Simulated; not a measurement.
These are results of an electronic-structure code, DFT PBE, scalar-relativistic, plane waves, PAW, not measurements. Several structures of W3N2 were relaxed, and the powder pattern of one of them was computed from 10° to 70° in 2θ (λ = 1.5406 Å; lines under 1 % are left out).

Cu Kα1 powder pattern (kinematic, no thermal factors).
2θ (°) (relative intensity): 17.74 (26), 35.34 (95), 35.93 (30), 38.73 (100), 43.90 (68), 45.35 (14), 50.40 (15), 57.97 (11), 61.13 (30), 61.90 (10), 64.20 (5), 66.45 (22)

Question: Which structure gives it?
A.

```
W N
1.0
     1.40513    0.81125    8.41594
    -1.40513    0.81125    8.41594
     0.00000   -1.62251    8.41594
W N
3 2
Direct
  0.00000 0.00000 0.00000
  0.21595 0.21595 0.21595
  0.78405 0.78405 0.78405
  0.39368 0.39368 0.39368
  0.60632 0.60632 0.60632
```

B.

```
W N
1.0
     3.02964    0.00000    0.00000
    -1.51482    2.62374    0.00000
     0.00000    0.00000    9.99067
W N
3 2
Direct
  0.00000 0.00000 0.00000
  0.33333 0.66667 0.77635
  0.66667 0.33333 0.22365
  0.33333 0.66667 0.31583
  0.66667 0.33333 0.68417
```

C.

```
W N
1.0
     5.55640    0.00000    0.00000
    -2.77820    4.81198    0.00000
     0.00000    0.00000    2.72583
W N
3 2
Cartesian
  3.8611 0.0000 0.0000
  -1.9306 3.3438 0.0000
  0.8476 1.4682 0.0000
  0.0000 3.2080 0.0000
  2.7782 1.6040 0.0000
```

Answer: B. Its strongest line, at 2θ = 38.73°, has d = λ/(2 sin θ) = 2.323 Å and is the (1 0 2) reflection of the conventional P-3m1 cell with a = 3.030 Å, c = 9.991 Å. The others have their strongest lines at 41.1° (A); 32.2° (C).

The cells needn't be stable.
